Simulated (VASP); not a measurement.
# C: G0W0 on PBE, by tags set

C, Fd-3m (no. 227), 2 atoms in the cell. PBE, GW; PAW potentials C_GW (PBE set).

| Tags set | Quasiparticle gap on the mesh (eV) | Gap of the starting point on the mesh (eV) | Quasiparticle gap at the zone centre (eV) | Starting gap at the zone centre (eV) | Correction of the gap between the band edges on the mesh (eV) | Time (s) |
|---|---|---|---|---|---|---|
| defaults | 5.28 | 4.11 | 7.16 | 5.57 | 1.16 | 2.8 |
| LMAXFOCKAE=-1 | 5.28 | 4.11 | 7.16 | 5.57 | 1.17 | 2.9 |
| LMAXFOCKAE=0 | 5.28 | 4.11 | 7.16 | 5.57 | 1.17 | 2.8 |
| LMAXFOCKAE=2 | 5.28 | 4.11 | 7.16 | 5.57 | 1.16 | 2.8 |
| NMAXFOCKAE=2 | 5.28 | 4.11 | 7.16 | 5.57 | 1.17 | 2.9 |
| NMAXFOCKAE=2 QMAXFOCKAE=4 8 | 5.28 | 4.11 | 7.16 | 5.57 | 1.17 | 2.8 |
| LMAXFOCK=2 | 5.28 | 4.11 | 7.16 | 5.57 | 1.16 | 2.8 |
| LASPH=False | 5.28 | 4.11 | 7.16 | 5.57 | 1.16 | 2.6 |

Limits: the gaps are those between levels on the mesh, so a band edge that lies off it isn't seen; an odd mesh misses the points of the zone boundary, where band edges often lie.

## Input of the first row

INCAR.step1:
```
SYSTEM = C
PREC = Accurate ; ENCUT = 500
ISMEAR = 0 ; SIGMA = 0.05
LASPH = .True. ; LREAL = .False.
GGA = PE ; ALGO = Normal
EDIFF = 1E-8 ; NELM = 150
LWAVE = .True. ; LCHARG = .False.
KPAR = 4
```

INCAR.step2, as INCAR.step1 but for:
```
- ALGO = Normal
- NELM = 150
+ ALGO = Exact
+ NELM = 1
+ ISTART = 1
+ NBANDS = 56
+ LOPTICS = .True.
```

INCAR.step3:
```
SYSTEM = C
PREC = Accurate ; ENCUT = 500
ISMEAR = 0 ; SIGMA = 0.05
LASPH = .True. ; LREAL = .False.
GGA = PE ; ALGO = EVGW0
NBANDS = 56 ; NBANDSGW = 8
ENCUTGW = 160 ; NOMEGA = 96
PRECFOCK = Fast ; ISTART = 1
LWAVE = .False. ; LCHARG = .False.
NELMGW = 1 ; OMEGAMAX = 20
KPAR = 4
```

KPOINTS:
```
k-points
0
Gamma
  3 3 3
```

POSCAR:
```
C
1.0
    0.0000000000      1.7833700000      1.7833700000
    1.7833700000      0.0000000000      1.7833700000
    1.7833700000      1.7833700000      0.0000000000
C
2
Direct
    0.7500000000      0.7500000000      0.7500000000
    0.5000000000      0.5000000000      0.5000000000
```

Commands (each step's output is kept before the next begins):
```
cat potpaw_PBE.64/C_GW/POTCAR > POTCAR
cp INCAR.step1 INCAR
mpirun -np 4 vasp_std > vasp.out
cp INCAR.step2 INCAR
mpirun -np 4 vasp_std > vasp.out
cp INCAR.step3 INCAR
mpirun -np 4 vasp_std > vasp.out
```

Changes of the last row against the first:
```
(all steps)
- LASPH = True
+ LASPH = False
```

VASP 6.6.1 took 2.8 s on 4 cores (Intel Xeon 6975P-C (Granite Rapids)), a shared host.
